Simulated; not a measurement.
# LaCo2B2 (ThCr2Si2 type): equation of state

The task here is to estimate one member of a computed series from the others.

Method: DFT PBE, scalar-relativistic, plane waves, PAW.

2 further runs of the same task are left out: 2 that didn't finish.

### The system as given

It takes space group I4/mmm (No. 139, tetragonal). The conventional cell has a = 3.597 Å, b = 3.597 Å, c = 10.265 Å, α = 90.00°, β = 90.00°, γ = 90.00°. La (site symmetry 4/mmm) is surrounded by 10 B at 3.07 to 3.42 Å and 8 Co at 3.13 Å. Around Co (site symmetry -4m2) lie 4 B at 1.99 Å. B (site symmetry 4mm) is surrounded by 4 Co at 1.99 Å.

Coordinates:

```
La Co B
1.0
    -1.79858    1.79858    5.13272
     1.79858   -1.79858    5.13272
     1.79858    1.79858   -5.13272
La Co B
1 2 2
Direct
  0.00000 0.00000 0.00000
  0.75000 0.25000 0.50000
  0.25000 0.75000 0.50000
  0.33293 0.33293 0.00000
  0.66707 0.66707 0.00000
```

This cell comes from an earlier session at PBE: 13.283 Å³/atom at 0.00 GPa, on a 10×10×10 mesh.

Volume factors to run: 0.980, 1.020, 0.960, 1.040, 1.070, 1.100, 0.945.

Set-up of the first run:

Contents of input.yaml:

```yaml
crystal:
  lattice:
    - [-1.7865074722, 1.7865074722, 5.0982731894]
    - [1.7865074722, -1.7865074722, 5.0982731894]
    - [1.7865074722, 1.7865074722, -5.0982731894]
  atoms:
    - { symbol: La, position: [0.0, 0.0, 0.0] }
    - { symbol: Co, position: [0.75, 0.25, 0.5], spin: 0.05 }
    - { symbol: Co, position: [0.25, 0.75, 0.5], spin: 0.05 }
    - { symbol: B, position: [0.332932679, 0.332932679, 0.0] }
    - { symbol: B, position: [0.667067321, 0.667067321, 0.0] }
basis:
  ecutwfc: 420
  ecutrho_ratio: 4
kpoints:
  mp_grid: { grid: [10, 10, 10] }
hamiltonian:
  xc: pbe
scf:
  occupations: { method: gaussian, width: 0.05 }
output:
  forces: true
  stress: true
  eigenvalues: true
  populations: true
magnetization:
  spin_polarized: true
relax:
  f_tol: 0.01
  max_steps: 40
  cell: { stress_tol: 0.1, fix: [volume] }
```

Run with:

```sh
$ dft run input.yaml --threads 4 --pin off --max-ram 8192MiB --backend cpu --events-out ev --progress --plain --runs-dir out
```

Steps of the session up to this table: Volume × 0.980; At 1.020 of the relaxed volume; At 0.960 of the relaxed volume; Scaling the volume by 1.040; At 1.070 of the relaxed volume; Volume × 1.100; Volume × 0.945.

One of the session's tables, all rows but one given; the rest of the session is left out.

```
volume (Å³/atom)  energy (meV/atom)  pressure (GPa)
          12.552              18.29            8.42
          12.752               9.42            5.89
          13.017               2.28            2.80
          13.283               0.00            0.00
          13.549               2.13           -2.51
          13.814                  ?               ?
          14.213              23.98           -7.76
          14.611              46.58          -10.28
```

**Question.** Estimate the row for volume (Å³/atom) = 13.814.

Worked estimate for «energy (meV/atom)». A straight line through the neighbours (13.549, 2.13) and (14.213, 23.98) gives 2.13 + (23.98 − 2.13) × (13.814 − 13.549) / (14.213 − 13.549) = 10.85; a parabola fitted to 4 rows on both sides gives 8.40.

As computed: energy (meV/atom): 8.23; pressure (GPa): -4.78. In «energy (meV/atom)» the line misses by +2.62 and the parabola by +0.17.

volume (Å³/atom), energy (meV/atom) and a bar:
```
    12.55       18.3 ############
    12.75        9.4 ######
    13.02        2.3 #
    13.28        0.0 
    13.55        2.1 #
    13.81        8.2 #####
    14.21       24.0 ###############
    14.61       46.6 ##############################
```

To keep in mind: Warnings in the runs' records: seeded moment not kept, stability check not made.

Cost: 8 of the runs behind this (inputs of 5 atoms) took 24 to 33 s of wall time each (median 26 s), on 4 threads of Intel Xeon Platinum 8488C (Sapphire Rapids). The hosts were shared with other jobs. The program was a development build.
